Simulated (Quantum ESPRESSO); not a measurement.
# Si3F4 (P-3m1) in Quantum ESPRESSO: a series of runs

The runs below take Si3F4 through projected density of states, with PBEsol+D3(BJ), vdW-DF-cx.

All numbers are computed with Quantum ESPRESSO 7.5; they aren't measurements. Logs are shortened: lines on timing, memory, paths and dates and some standing lists are left out, and cuts for length are marked.

### Step 1. The structure

It takes space group P-3m1 (No. 164, trigonal). The conventional cell has a = 2.862 Å, b = 2.862 Å, c = 11.293 Å, α = 90.00°, β = 90.00°, γ = 120.00°. Si (site symmetry 3m) has 6 F at 2.14 to 2.18 Å as nearest neighbours. Around Si (site symmetry -3m) lie 6 F at 2.20 Å. Around F (site symmetry 3m) lie 6 Si at 2.18 to 2.20 Å. F (site symmetry 3m) has 3 Si at 2.14 Å as nearest neighbours.

The cell was built by a generator and needn't be a form met in nature.

### Step 2. Projected density of states, PBEsol+D3(BJ)

pw.in reads:

```
&CONTROL
  calculation = 'scf'
  prefix = 'pwscf'
  outdir = './tmp'
  pseudo_dir = './pseudo'
  tprnfor = .true.
  tstress = .true.
  disk_io = 'low'
/
&SYSTEM
  ibrav = 0
  nat = 7
  ntyp = 2
  ecutwfc = 36
  ecutrho = 216
  nbnd = 28
  input_dft = 'pbesol'
  occupations = 'smearing'
  smearing = 'mp'
  degauss = 0.00734986
  vdw_corr = 'grimme-d3'
  dftd3_version = 4
/
&ELECTRONS
  conv_thr = 1.4d-09
  electron_maxstep = 120
  mixing_beta = 0.5
/
ATOMIC_SPECIES
Si    28.0850 Si.GGA_PBE-JTH.UPF
F     18.9984 F.GGA_PBE-JTH.UPF
CELL_PARAMETERS angstrom
   2.8618744300    0.0000000000    0.0000000000
  -1.4309372200    2.4784559600    0.0000000000
   0.0000000000    0.0000000000   11.2925060000
ATOMIC_POSITIONS crystal
Si     0.0000000000    0.0000000000    0.2449317600
Si     0.0000000000    0.0000000000    0.7550682400
Si     0.0000000000    0.0000000000    0.5000000000
F      0.3333333300    0.6666666700    0.3713778000
F      0.6666666700    0.3333333300    0.6286222000
F      0.6666666700    0.3333333300    0.8752698900
F      0.3333333300    0.6666666700    0.1247301100
K_POINTS automatic
11 11 3 0 0 0
```

nscf.in reads:

```
&CONTROL
  calculation = 'nscf'
  prefix = 'pwscf'
  outdir = './tmp'
  pseudo_dir = './pseudo'
  disk_io = 'low'
/
&SYSTEM
  ibrav = 0
  nat = 7
  ntyp = 2
  ecutwfc = 36
  ecutrho = 216
  nbnd = 28
  input_dft = 'pbesol'
  occupations = 'tetrahedra_opt'
  vdw_corr = 'grimme-d3'
  dftd3_version = 4
/
&ELECTRONS
  conv_thr = 1d-08
  electron_maxstep = 120
  mixing_beta = 0.5
/
ATOMIC_SPECIES
Si    28.0850 Si.GGA_PBE-JTH.UPF
F     18.9984 F.GGA_PBE-JTH.UPF
CELL_PARAMETERS angstrom
   2.8618744300    0.0000000000    0.0000000000
  -1.4309372200    2.4784559600    0.0000000000
   0.0000000000    0.0000000000   11.2925060000
ATOMIC_POSITIONS crystal
Si     0.0000000000    0.0000000000    0.2449317600
Si     0.0000000000    0.0000000000    0.7550682400
Si     0.0000000000    0.0000000000    0.5000000000
F      0.3333333300    0.6666666700    0.3713778000
F      0.6666666700    0.3333333300    0.6286222000
F      0.6666666700    0.3333333300    0.8752698900
F      0.3333333300    0.6666666700    0.1247301100
K_POINTS automatic
17 17 5 0 0 0
```

projwfc.in reads:

```
&PROJWFC
  prefix = 'pwscf'
  outdir = './tmp'
  filpdos = 'p'
  Emin = -6
  Emax = 19
  DeltaE = 0.05
/
```

Potentials or basis: JTH 2.0 PBE.

On the command line:

```bash
$ OMP_NUM_THREADS=1 pw.x -in pw.in > pw.out
$ OMP_NUM_THREADS=1 pw.x -in nscf.in > nscf.out
$ OMP_NUM_THREADS=1 projwfc.x -in projwfc.in > projwfc.out
```

pw.out:

```text
This program is part of the open-source Quantum ESPRESSO suite
     for quantum simulation of materials; please cite
         "P. Giannozzi et al., J. Phys.:Condens. Matter 21 395502 (2009);
         "P. Giannozzi et al., J. Phys.:Condens. Matter 29 465901 (2017);
         "P. Giannozzi et al., J. Chem. Phys. 152 154105 (2020);
     in publications or presentations arising from this work. More details at

     file Si.GGA_PBE-JTH.UPF: wavefunction(s)  0S 0P renormalized
     file F.GGA_PBE-JTH.UPF: wavefunction(s)  0S 2P 0P renormalized

     IMPORTANT: XC functional enforced from input :
     Exchange-correlation= PBESOL
                           (   1   4  10   8   0   0   0)
     Any further DFT definition will be discarded
     Please, verify this is what you really want

     Message from routine setup:
     using ibrav=0 with symmetry is DISCOURAGED, use correct ibrav instead

     G-vector sticks info
     --------------------
     sticks:   dense  smooth     PW     G-vecs:    dense   smooth      PW
     Sum         433     295     91                29031    15795    2787

     Using Slab Decomposition

     bravais-lattice index     =            0
     lattice parameter (alat)  =       5.4082  a.u.
     unit-cell volume          =     540.5286 (a.u.)^3
     number of atoms/cell      =            7
     number of atomic types    =            2
     number of electrons       =        40.00
     number of Kohn-Sham states=           28
     kinetic-energy cutoff     =      36.0000  Ry
     charge density cutoff     =     216.0000  Ry
     scf convergence threshold =      1.4E-09
     mixing beta               =       0.5000
     number of iterations used =            8  plain     mixing
     Exchange-correlation= PBESOL
                           (   1   4  10   8   0   0   0)

     celldm(1)=   5.408159  celldm(2)=   0.000000  celldm(3)=   0.000000
     celldm(4)=   0.000000  celldm(5)=   0.000000  celldm(6)=   0.000000

     crystal axes: (cart. coord. in units of alat)
               a(1) = (   1.000000   0.000000   0.000000 )
               a(2) = (  -0.500000   0.866025   0.000000 )
               a(3) = (   0.000000   0.000000   3.945843 )

     reciprocal axes: (cart. coord. in units 2 pi/alat)
               b(1) = (  1.000000  0.577350 -0.000000 )
               b(2) = (  0.000000  1.154701  0.000000 )
               b(3) = (  0.000000 -0.000000  0.253431 )

     PseudoPot. # 1 for Si read from file:
     Si.GGA_PBE-JTH.UPF
     Pseudo is Projector augmented-wave + core cor, Zval =  4.0
     Generated using ATOMPAW code
     Shape of augmentation charge: BESSEL
     Using radial grid of  988 points,  4 beta functions with:
                l(1) =   0
                l(2) =   0
                l(3) =   1
                l(4) =   1
     Q(r) pseudized with 0 coefficients

     PseudoPot. # 2 for F  read from file:
     F.GGA_PBE-JTH.UPF
     Pseudo is Projector augmented-wave + core cor, Zval =  7.0
     Generated using ATOMPAW code
     Shape of augmentation charge: SINC**2
     Using radial grid of  953 points,  4 beta functions with:
                l(1) =   0
                l(2) =   0
                l(3) =   1
                l(4) =   1
     Q(r) pseudized with 0 coefficients

     atomic species   valence    mass     pseudopotential
     Si                4.00    28.08500     Si( 1.00)
     F                 7.00    18.99840     F ( 1.00)

     12 Sym. Ops., with inversion, found

   Cartesian axes

     site n.     atom                  positions (alat units)
         1        Si     tau(   1) = (   0.0000000   0.0000000   0.9664622  )
         2        Si     tau(   2) = (   0.0000000   0.0000000   2.9793804  )
         3        Si     tau(   3) = (   0.0000000   0.0000000   1.9729213  )
         4        F      tau(   4) = (  -0.0000000   0.5773503   1.4653983  )
         5        F      tau(   5) = (   0.5000000   0.2886751   2.4804442  )
         6        F      tau(   6) = (   0.5000000   0.2886751   3.4536772  )
         7        F      tau(   7) = (  -0.0000000   0.5773503   0.4921654  )

     --------------------------------------------
     DFT-D3 Dispersion Correction (3-body terms):
     --------------------------------------------
       Reference C6 values for interpolation:

         atom   Coordination number   C6
         F          0.000            19.38
         F          0.998            14.27
         Si         0.000           635.71
         Si         0.951           540.53
         Si         1.944           466.25
         Si         2.941           443.01
         Si         3.868           299.55

       Values used:

         atom   Coordination number  R0_AB[au]  C6      C8
         Si         6.555            3.583    299.55  21425.58
         Si         6.555            3.583    299.55  21425.58
         Si         6.532            3.583    299.55  21425.58
         F          3.559            2.173     14.27    244.15
         F          3.559            2.173     14.27    244.15
         F          2.075            2.173     14.27    244.15
         F          2.075            2.173     14.27    244.15

         Molecular C6 ( Ry / a.u.^6 ) =      4263.83

     number of k points=    42  Methfessel-Paxton smearing, width (Ry)=  0.0073
                       cart. coord. in units 2pi/alat
        k(    1) = (   0.0000000   0.0000000   0.0000000), wk =   0.0055096
        k(    2) = (   0.0000000   0.0000000   0.0844771), wk =   0.0110193
        k(    3) = (   0.0000000   0.1049728   0.0000000), wk =   0.0330579
        k(    4) = (   0.0000000   0.1049728   0.0844771), wk =   0.0330579
        k(    5) = (   0.0000000   0.2099456   0.0000000), wk =   0.0330579
        k(    6) = (   0.0000000   0.2099456   0.0844771), wk =   0.0330579
[... 34 lines left out ...]
        k(   41) = (  -0.1818182   0.4198911  -0.0844771), wk =   0.0661157
        k(   42) = (  -0.1818182   0.5248639  -0.0844771), wk =   0.0661157

     Dense  grid:    29031 G-vectors     FFT dimensions: (  25,  25, 100)

     Smooth grid:    15795 G-vectors     FFT dimensions: (  24,  24,  81)

     Check: negative core charge=   -0.000009

     Initial potential from superposition of free atoms

     starting charge      39.9983, renormalised to      40.0000

     negative rho (up, down):  2.094E-02 0.000E+00
     Starting wfcs are   56 randomized atomic wfcs

     Self-consistent Calculation

     iteration #  1     ecut=    36.00 Ry     beta= 0.50
     Davidson diagonalization with overlap
     ethr =  1.00E-02,  avg # of iterations =  2.7

     negative rho (up, down):  2.268E-02 0.000E+00

     total energy              =    -371.58980130 Ry
     estimated scf accuracy    <       0.54899584 Ry

     iteration #  2     ecut=    36.00 Ry     beta= 0.50
     Davidson diagonalization with overlap
     ethr =  1.37E-03,  avg # of iterations =  4.3
[... 96 lines left out ...]
     iteration # 13     ecut=    36.00 Ry     beta= 0.50
     Davidson diagonalization with overlap
     ethr =  1.42E-11,  avg # of iterations =  6.5

     negative rho (up, down):  2.695E-02 0.000E+00

     End of self-consistent calculation

          k = 0.0000 0.0000 0.0000 (  1973 PWs)   bands (ev):

   -19.1452 -18.9491 -16.2152 -16.1573  -4.7080  -3.0755  -1.2803   0.6736
     0.6736   0.7324   0.7324   1.0603   2.6965   3.5300   3.5300   3.5517
     3.5517   4.5886   5.9713   8.2481  10.2976  13.1374  14.7008  15.3490
    15.3490  16.1471  16.1471  16.6434

          k = 0.0000 0.0000 0.0845 (  1961 PWs)   bands (ev):

   -19.1451 -18.9492 -16.2137 -16.1588  -4.7022  -3.1025  -1.2216   0.6742
     0.6742   0.7332   0.7332   0.9418   2.8971   3.5310   3.5310   3.5521
     3.5521   4.3359   6.2049   8.0528  10.4877  12.8794  15.0018  15.3489
    15.3490  16.1496  16.1496  16.6403
[... 204 lines left out ...]
          k = 0.2727 0.5774 0.0845 (  1962 PWs)   bands (ev):

   -18.3648 -18.3504 -15.5925 -15.5870  -3.0692  -2.4643  -1.6927  -1.6705
    -1.0488  -0.9224   0.6177   0.6812   1.6074   1.6462   2.3822   2.4419
     5.4695   6.9804   7.6004   7.6928   7.8214   8.2542   9.1366  11.6696
    11.7042  11.9059  13.5602  14.6560

          k = 0.0000 0.1050-0.0845 (  1957 PWs)   bands (ev):

   -19.0954 -18.9072 -16.1728 -16.1196  -4.5664  -3.0194  -1.4109   0.2101
     0.6073   0.6901   0.6973   1.0658   3.0776   3.2016   3.3161   3.4810
     3.5061   4.6765   6.2686   8.3617  10.6918  12.9349  13.7976  14.9260
    15.1429  15.3919  15.9080  16.0607

          k = 0.0000 0.2099-0.0845 (  1964 PWs)   bands (ev):

   -18.9587 -18.7931 -16.0609 -16.0129  -4.1764  -2.8116  -1.9178  -0.5877
     0.4416   0.5670   0.7144   1.1277   2.5179   2.6810   3.3508   3.3838
     3.6403   5.2782   6.3138   9.0631  11.0863  12.0978  12.6081  12.9657
    13.9356  14.5628  15.3820  15.4286

          k = 0.0000 0.3149-0.0845 (  1977 PWs)   bands (ev):

   -18.7710 -18.6403 -15.9090 -15.8695  -3.6136  -2.6925  -2.4698  -1.2100
     0.2391   0.4038   0.7104   0.9671   1.9873   2.2449   3.1860   3.2271
     4.1639   5.7298   6.2430   9.5997  10.1201  10.8682  11.3531  12.0526
    13.8555  13.9928  14.8719  14.9813

          k = 0.0000 0.4199-0.0845 (  1978 PWs)   bands (ev):

   -18.5867 -18.4985 -15.7629 -15.7344  -3.3858  -2.9093  -2.4613  -1.2883
     0.0645   0.2570   0.4022   0.5337   1.9354   2.1412   3.0414   3.0882
     4.6026   5.7473   6.3112   8.5870   9.1524   9.6161  11.1247  12.2077
    13.3129  14.3138  14.4842  14.7094

          k = 0.0000 0.5249-0.0845 (  1989 PWs)   bands (ev):

   -18.4668 -18.4181 -15.6719 -15.6534  -3.6068  -3.1347  -1.8471  -1.2503
    -0.0370   0.0827   0.1521   0.1706   2.0543   2.1600   2.9573   3.0058
     4.7380   5.6883   6.6484   7.4756   8.5262   8.9218  11.4049  12.1201
    13.0299  14.2804  14.5730  14.5733

          k =-0.0909 0.2624-0.0845 (  1963 PWs)   bands (ev):

   -18.8397 -18.6953 -15.9642 -15.9214  -3.8179  -2.6780  -2.2752  -0.9924
     0.2339   0.3338   0.7848   1.0784   2.1745   2.4178   3.1712   3.1969
     4.0064   5.6356   6.2925   9.5605  10.7492  11.6903  11.8951  12.1502
    12.8157  14.0066  14.5490  14.6856

          k =-0.0909 0.3674-0.0845 (  1972 PWs)   bands (ev):

   -18.6529 -18.5472 -15.8146 -15.7816  -3.3349  -2.7537  -2.5497  -1.2786
    -0.0302   0.1011   0.6455   0.7665   1.9571   2.2075   2.9613   2.9882
     4.5117   5.9026   6.2612   9.3056   9.7223  10.1526  11.0249  11.9944
    12.6590  13.7711  13.9917  14.4782

          k =-0.0909 0.4724-0.0845 (  1977 PWs)   bands (ev):

   -18.4992 -18.4357 -15.6949 -15.6731  -3.4452  -2.9647  -2.1042  -1.2150
    -0.2241  -0.0699   0.2857   0.3753   2.0525   2.1803   2.8187   2.8384
     4.8251   5.8592   6.5145   8.1171   8.7848   9.1508  11.2807  11.6052
    12.8679  13.5562  13.6887  14.5842

          k =-0.1818 0.4199-0.0845 (  1968 PWs)   bands (ev):

   -18.5196 -18.4462 -15.7092 -15.6853  -3.2399  -2.7161  -2.2524  -1.1853
    -0.5755  -0.4566   0.5654   0.6121   2.1042   2.2646   2.4822   2.5223
     4.9453   6.1974   6.4534   8.7963   9.3203   9.3942  10.5192  11.1304
    12.5170  12.7703  13.1720  14.5829

          k =-0.1818 0.5249-0.0845 (  1973 PWs)   bands (ev):

   -18.4171 -18.3799 -15.6317 -15.6180  -3.3267  -2.8178  -1.6826  -1.2683
    -0.7561  -0.6711   0.3786   0.4027   2.0775   2.1324   2.3693   2.4875
     5.1272   6.3364   7.0023   7.8929   8.3706   8.6469  10.1978  11.5283
    12.2875  12.5133  13.3478  14.6405

     the Fermi energy is     8.7340 ev

!    total energy              =    -371.85282150 Ry
     total all-electron energy =      -371.852822 Ry
     estimated scf accuracy    <          1.7E-10 Ry
     smearing contrib. (-TS)   =      -0.00004497 Ry
     internal energy E=F+TS    =    -371.85277653 Ry

     The total energy is F=E-TS. E is the sum of the following terms:
     one-electron contribution =     -92.80835543 Ry
     hartree contribution      =      72.81570642 Ry
     xc contribution           =     -50.39325075 Ry
     ewald contribution        =    -150.27350876 Ry
     DFT-D3 Dispersion         =      -0.06950244 Ry
     one-center paw contrib.   =    -151.12386557 Ry

     convergence has been achieved in  13 iterations

     negative rho (up, down):  2.695E-02 0.000E+00

     Forces acting on atoms (cartesian axes, Ry/au):

     atom    1 type  1   force =     0.00000000    0.00000000   -0.16286244
     atom    2 type  1   force =    -0.00000000   -0.00000000    0.16286244
     atom    3 type  1   force =     0.00000000    0.00000000    0.00000000
     atom    4 type  2   force =    -0.00000000    0.00000000    0.01975127
     atom    5 type  2   force =     0.00000000    0.00000000   -0.01975127
     atom    6 type  2   force =     0.00000000    0.00000000    0.01255900
     atom    7 type  2   force =     0.00000000   -0.00000000   -0.01255900

     Total force =     0.232689     Total SCF correction =     0.000048

     Computing stress (Cartesian axis) and pressure

     negative rho (up, down):  2.695E-02 0.000E+00
          total   stress  (Ry/bohr**3)                   (kbar)     P=      221.74
   0.00069199   0.00000000   0.00000000          101.79        0.00        0.00
   0.00000000   0.00069199   0.00000000            0.00      101.79        0.00
   0.00000000   0.00000000   0.00313806            0.00        0.00      461.62

=------------------------------------------------------------------------------=
   JOB DONE.
=------------------------------------------------------------------------------=
```

Run time: 6.5 min. Hardware: 1 thread of Intel Xeon Platinum 8488C (Sapphire Rapids), shared host; peak memory 0.16 GiB.

Results:

| Quantity | Value |
| --- | --- |
| Free energy | -5059.3154 eV |
| Largest force | 4.187 eV/Å |
| Band gap on the k mesh | none (metal or under the smearing width) |

Forces on the atoms (eV/Å):
```
Si   0.000  0.000 -4.187
Si   0.000  0.000  4.187
Si   0.000  0.000  0.000
F    0.000  0.000  0.508
F    0.000  0.000 -0.508
F    0.000  0.000  0.323
F    0.000  0.000 -0.323
```

States per cell in windows of 1 eV (zero at the Fermi level; states under -8 eV left out):
| from (eV) | total | F#6 p wfc3 | F#7 p wfc3 | Si#3 p wfc3 | Si#1 p wfc3 | Si#2 p wfc3 | F#4 p wfc3 |
| --- | --- | --- | --- | --- | --- | --- | --- |
| -8.0 | 1.41 | 0.31 | 0.31 | 0.02 | 0.07 | 0.07 | 0.20 |
| -7.0 | 4.69 | 1.84 | 1.84 | 0.04 | 0.18 | 0.18 | 0.12 |
| -6.0 | 3.30 | 1.41 | 1.41 | 0.01 | 0.06 | 0.06 | 0.05 |
| -5.0 | 0.83 | 0.07 | 0.07 | 0.08 | 0.02 | 0.02 | 0.13 |
| -4.0 | 1.53 | 0.14 | 0.14 | 0.14 | 0.05 | 0.05 | 0.11 |
| -3.0 | 2.51 | 0.36 | 0.36 | 0.19 | 0.13 | 0.13 | 0.16 |
| -2.0 | 0.98 | 0.09 | 0.09 | 0.12 | 0.08 | 0.08 | 0.07 |
| -1.0 | 1.68 | 0.09 | 0.09 | 0.32 | 0.26 | 0.26 | 0.10 |
| 0.0 | 2.29 | 0.08 | 0.08 | 0.63 | 0.33 | 0.33 | 0.13 |
| 1.0 | 1.24 | 0.02 | 0.02 | 0.46 | 0.16 | 0.16 | 0.07 |
| 2.0 | 2.51 | 0.05 | 0.05 | 0.89 | 0.39 | 0.39 | 0.11 |
| 3.0 | 2.55 | 0.08 | 0.08 | 0.34 | 0.69 | 0.69 | 0.06 |
| 4.0 | 2.72 | 0.07 | 0.07 | 0.57 | 0.76 | 0.76 | 0.04 |
| 5.0 | 3.10 | 0.07 | 0.07 | 0.63 | 0.91 | 0.91 | 0.05 |
| 6.0 | 0.99 | 0.01 | 0.01 | 0.15 | 0.33 | 0.33 | 0.01 |

Caveat: the potentials were made for another functional, which shifts forces and pressure; the cutoff is too short for stress, so the log's stress isn't used; the cutoff is low for these files, which shifts pressure and relaxed volume; pairwise dispersion overbinds metals, which lowers pressure and volume.

(Part 1 of 2 ends here.)
